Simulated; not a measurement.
Nudged elastic band run: Al$_{20}$F

Input file:

```yaml
crystal:
  lattice:
    - [5.727565, 0.0, 0.0]
    - [0.0, 5.727565, 0.0]
    - [0.0, 0.0, 20.1]
  atoms:
    - { symbol: Al, position: [0.0, 0.0, 0.0497512] }
    - { symbol: Al, position: [0.5, 0.0, 0.0497512] }
    - { symbol: Al, position: [0.0, 0.5, 0.0497512] }
    - { symbol: Al, position: [0.5, 0.5, 0.0497512] }
    - { symbol: Al, position: [0.24953397, 0.24840905, 0.151173] }
    - { symbol: Al, position: [0.74963716, 0.25084782, 0.15188223] }
    - { symbol: Al, position: [0.24957144, 0.75216462, 0.1511637] }
    - { symbol: Al, position: [0.74956855, 0.74974321, 0.15186833] }
    - { symbol: Al, position: [0.00114899, 0.00061707, 0.25255398] }
    - { symbol: Al, position: [0.49728063, 0.00052797, 0.2525449] }
    - { symbol: Al, position: [0.00103725, 0.50055212, 0.25105539] }
    - { symbol: Al, position: [0.49738577, 0.50059175, 0.25101666] }
    - { symbol: Al, position: [0.24895021, 0.25758232, 0.35515561] }
    - { symbol: Al, position: [0.7489016, 0.25316799, 0.35058895] }
    - { symbol: Al, position: [0.24894563, 0.74404177, 0.35515116] }
    - { symbol: Al, position: [0.74889651, 0.74846019, 0.35059563] }
    - { symbol: Al, position: [-0.0060316, 0.00089279, 0.4499407] }
    - { symbol: Al, position: [0.50372526, 0.00092149, 0.44998408] }
    - { symbol: Al, position: [-0.01173402, 0.50095019, 0.45926694] }
    - { symbol: Al, position: [0.50836213, 0.50092818, 0.4593442] }
    - { symbol: F, position: [0.24810303, 0.50093559, 0.51794006] }
basis:
  ecutwfc: 420.0
kpoints:
  mp_grid: { grid: [4, 4, 1] }
hamiltonian:
  xc: pbe
scf:
  occupations: { method: gaussian, width: 0.05 }
  lower_state_search: "off"
neb:
  images: 5
  f_tol: 0.05
  initial_path: idpp
  max_iterations: 42
  constraints: [{ sites: [0, 1, 2, 3] }]
  final_atoms:
    - { symbol: Al, position: [0.0, 0.0, 0.0497512] }
    - { symbol: Al, position: [0.5, 0.0, 0.0497512] }
    - { symbol: Al, position: [0.0, 0.5, 0.0497512] }
    - { symbol: Al, position: [0.5, 0.5, 0.0497512] }
    - { symbol: Al, position: [0.24957144, 0.25216461, 0.1511637] }
    - { symbol: Al, position: [0.74956855, 0.2497432, 0.15186833] }
    - { symbol: Al, position: [0.24953397, 0.74840904, 0.151173] }
    - { symbol: Al, position: [0.74963716, 0.75084781, 0.15188223] }
    - { symbol: Al, position: [0.00103725, 0.00055211, 0.25105539] }
    - { symbol: Al, position: [0.49738577, 0.00059174, 0.25101666] }
    - { symbol: Al, position: [0.00114899, 0.50061706, 0.25255398] }
    - { symbol: Al, position: [0.49728063, 0.50052796, 0.2525449] }
    - { symbol: Al, position: [0.24894563, 0.24404176, 0.35515116] }
    - { symbol: Al, position: [0.74889651, 0.24846018, 0.35059563] }
    - { symbol: Al, position: [0.24895021, 0.75758231, 0.35515561] }
    - { symbol: Al, position: [0.7489016, 0.75316798, 0.35058895] }
    - { symbol: Al, position: [-0.01173402, 0.00095018, 0.45926694] }
    - { symbol: Al, position: [0.50836213, 0.00092817, 0.4593442] }
    - { symbol: Al, position: [-0.0060316, 0.50089278, 0.4499407] }
    - { symbol: Al, position: [0.50372526, 0.50092148, 0.44998408] }
    - { symbol: F, position: [0.24810303, 1.00093558, 0.51794006] }
  order_check: true
```

Command:

```bash
$ dft run input.yaml --threads 2 --pin off --max-ram 5120MiB --backend cpu --events-out ev --progress --plain --runs-dir out
```

Output, in part (warnings, iteration lines):

```
NEB end point (image 0): max|allowed force component| = 2.005e-2 eV/Å (the criterion of neb.relax_end_points is 1.000e-2)
NEB end point (image 6): max|allowed force component| = 2.005e-2 eV/Å (the criterion of neb.relax_end_points is 1.000e-2)
NEB iter   1: max|band force component| = 1.557e0 eV/Å  barrier→ = 1.5499 eV  barrier← = 1.5499 eV  Δτ_max = 0.2000 Å  (61 SCF iters)
NEB iter   2: max|band force component| = 1.275e0 eV/Å  barrier→ = 1.1119 eV  barrier← = 1.1119 eV  Δτ_max = 0.2000 Å  (45 SCF iters)
NEB iter   3: max|band force component| = 1.005e0 eV/Å  barrier→ = 0.9839 eV  barrier← = 0.9839 eV  Δτ_max = 0.1034 Å  (44 SCF iters)
NEB iter   4: max|band force component| = 1.039e0 eV/Å  barrier→ = 0.8061 eV  barrier← = 0.8061 eV  Δτ_max = 0.2000 Å  (42 SCF iters)
NEB iter   5: max|band force component| = 2.218e0 eV/Å  barrier→ = 0.6245 eV  barrier← = 0.6245 eV  Δτ_max = 0.1030 Å  (43 SCF iters)
NEB iter   6: max|band force component| = 6.519e-1 eV/Å  barrier→ = 0.4091 eV  barrier← = 0.4091 eV  Δτ_max = 0.2000 Å  (43 SCF iters)
NEB iter   7: max|band force component| = 4.531e-1 eV/Å  barrier→ = 0.3381 eV  barrier← = 0.3381 eV  CI = image 4  Δτ_max = 0.2000 Å  (39 SCF iters)
NEB iter   8: max|band force component| = 2.223e-1 eV/Å  barrier→ = 0.2825 eV  barrier← = 0.2825 eV  CI = image 4  Δτ_max = 0.2000 Å  (40 SCF iters)
[... lines left out ...]
NEB iter  42: max|band force component| = 6.237e-1 eV/Å  barrier→ = 0.2121 eV  barrier← = 0.2121 eV  CI = image 5  Δτ_max = 0.2000 Å  (40 SCF iters)
Error: NEB band did not converge after 42 iterations: max|band force component| = 6.24e-1 eV/Å (threshold 5.0e-2); raise `neb.max_iterations` in a new run, which can start from the last band evaluated (`neb.initial_path`, with `crystal.atoms` and `neb.final_atoms` set to its first and last images), …
```

It did not converge within its limit. The band didn't meet its force threshold, so its energies are provisional: the largest band force was still 0.62 eV/Å, and over the last iterations the top moved between 0.21 and 0.23 eV. Limits of this set-up: coarse k mesh, thin slab, slab without dipole correction.

Final band (atoms are numbered from 1 in the order of the input):

```
image  path coordinate (Å)  energy (eV)  Al19–F21 (Å)  Al20–F21 (Å)  Al17–F21 (Å)
    0                 0.00        0.000          1.90          1.90          3.49
    1                 1.54        0.176          1.69          3.44          3.36
    2                 3.09        0.192          1.70          3.28          3.04
    3                 4.45        0.021          1.92          3.54          1.88
    4                 5.82        0.157          3.38          4.31          1.69
    5                 7.18        0.212          3.20          3.87          1.71
    6                 8.54        0.000          3.49          3.49          1.90
```

Time of the run: 60 min on 2 threads of Arm Neoverse V1 (shared host), peak memory 1.8 GiB.
